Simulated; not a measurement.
# Al-27 NMR of the central transition in AlHO₂

Cell: an entry of the Crystallography Open Database (COD) whose atoms were relaxed with PBE, the cell held.

Space group Pnma (No. 62); a = 9.3400, b = 2.8200, c = 4.3350 Å.

| site | Wyckoff | site symmetry | x | y | z |
| --- | --- | --- | --- | --- | --- |
| Al | 4c | .m. | 0.8582 | 0.2500 | 0.0489 |
| H | 4c | .m. | 0.0943 | 0.2500 | 0.4205 |
| O9 | 4c | .m. | 0.1960 | 0.2500 | 0.6994 |
| O13 | 4c | .m. | 0.0550 | 0.2500 | 0.2004 |

One atom of each set is listed.

Method: Kohn–Sham DFT, r2SCAN, plane waves and PAW, scalar-relativistic, 500 eV cutoff, Γ-centred 3×8×5 k-points, Fermi–Dirac smearing 0.02 eV.

Al-27 has I = 5/2 and Q = 146.6 mb (Pyykkö 2018); at 9.4 T its Larmor frequency is ν₀ = 104.4 MHz. Only the quadrupole interaction is simulated: positions count from each site's isotropic chemical shift, and J coupling is left out, as are shift anisotropy and dipolar coupling, which fast spinning averages.

Problem. Give C_Q, η, the quadrupolar product P_Q = |C_Q|(1 + η²/3)^½, the second-order isotropic shift and the breadth of the pattern (fast magic-angle spinning) for each Al site.

Solution. 

```tsv
site	first shell	C_Q (MHz)	η	P_Q (MHz)	δ_QIS (ppm)	breadth (kHz)
Al	6 O at 1.85–1.95 Å	2.25	0.68	2.41	-3.20	0.770
```

δ_QIS = −(ν_Q²/30ν₀²)[I(I+1) − 3/4](1 + η²/3) × 10⁶ ppm with ν_Q = 3|C_Q|/[2I(2I−1)]; it falls as 1/B₀² in ppm, and the breadth as 1/B₀ in kHz.

The largest force is 0.3 eV/Å, so the atoms aren't at the calculated equilibrium and relaxing them would move these values. With these PAW files V_zz is typically within 2 to 3 % of all-electron values, but misses above 10 % occur on Al. The entry's hydrogen positions were far off; the other atoms hardly move on relaxation.

The run behind this (16 atoms in its input) took 13 s of wall time on one thread of Intel Xeon 6975P-C (Granite Rapids). Launch command: `dft run input.yaml --threads 1 --pin off --max-ram 2560MiB --backend cpu --events-out ev --progress --plain --runs-dir out`. The host was shared, so the time is rough. The program was a development build.
